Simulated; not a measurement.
Method: DFT PBE, scalar-relativistic, plane waves, PAW. Cutoff 420 eV, Γ-centred meshes of about 0.25 Å⁻¹ or finer for metals and 0.3 Å⁻¹ for insulators (2π included), Gaussian smearing. Collinear spin where magnetic atoms keep a moment.

All energies are static (0 K, no zero-point motion).

Two forms of AgRhF4 were relaxed alike.

1. (ferromagnetic moments up to 1.1 μB)

Space group I4/mmm (No. 139). a = 6.014 Å, b = 6.014 Å, c = 5.955 Å, α = 90.00°, β = 90.00°, γ = 90.00°
```tsv
atom	site	symmetry	x	y	z
Ag	2a	4/mmm	0.0000	0.0000	0.0000
Rh	2b	4/mmm	0.0000	0.0000	0.5000
F	8h	m.2m	0.2759	0.2759	0.0000
```

2. (no moments)

Space group Cmmm (No. 65). a = 7.520 Å, b = 7.981 Å, c = 3.159 Å, α = 90.00°, β = 90.00°, γ = 90.00°
```csv
atom,site,symmetry,x,y,z
Ag,2d,mmm,0.0000,0.0000,0.5000
Rh,2b,mmm,0.5000,0.0000,0.0000
F,4g,2mm,0.7657,0.0000,0.0000
F,4j,m2m,0.5000,0.8397,0.5000
```

Problem. Which would you expect to be lower, and how large is the difference?

Solution. Cell 2 is lower, by 182 meV/atom. Cell 1 has space group I4/mmm (No. 139), 17.9 Å³/atom and no gap on its mesh; cell 2 has Ag and Rh ordered on rutile sites, space group Cmmm (No. 65), 15.8 Å³/atom and a gap of 0.71 eV. Counting F atoms around Ag and Rh (those within 1.25 times the shortest such distance or 1.15 times the sum of covalent radii; a plus sign parts nearer from farther groups), cell 1 has Ag 4, Rh 4 and cell 2 has Ag 4+2, Rh 6. Their magnetic states differ too. The denser one is the lower, and pressure would at first widen the difference. Both come from trial cells of a structure search.

Kohn–Sham gaps at this level usually fall short of measured ones. Another magnetic order may lie lower. Trial moments fell under 0.15 μB along the way in Cmmm; another start might hold them. With atoms moved at random, cell 2 came back. Cell 1 had no clear such test and can be a saddle point.

Wall times, where recorded: PBE cell relaxation (3 runs, 6 atoms), 70 s to 3.6 min each on one thread; PBE phonon run, 8.4 min on 3 threads. They ran on Arm Neoverse V1. Launch command of the longest: `dft run input.yaml --threads 3 --pin off --max-ram 7680MiB --backend cpu --events-out ev --progress --plain --runs-dir out`. This isn't a like-for-like benchmark. The hosts were shared with other jobs. The program was a development build.
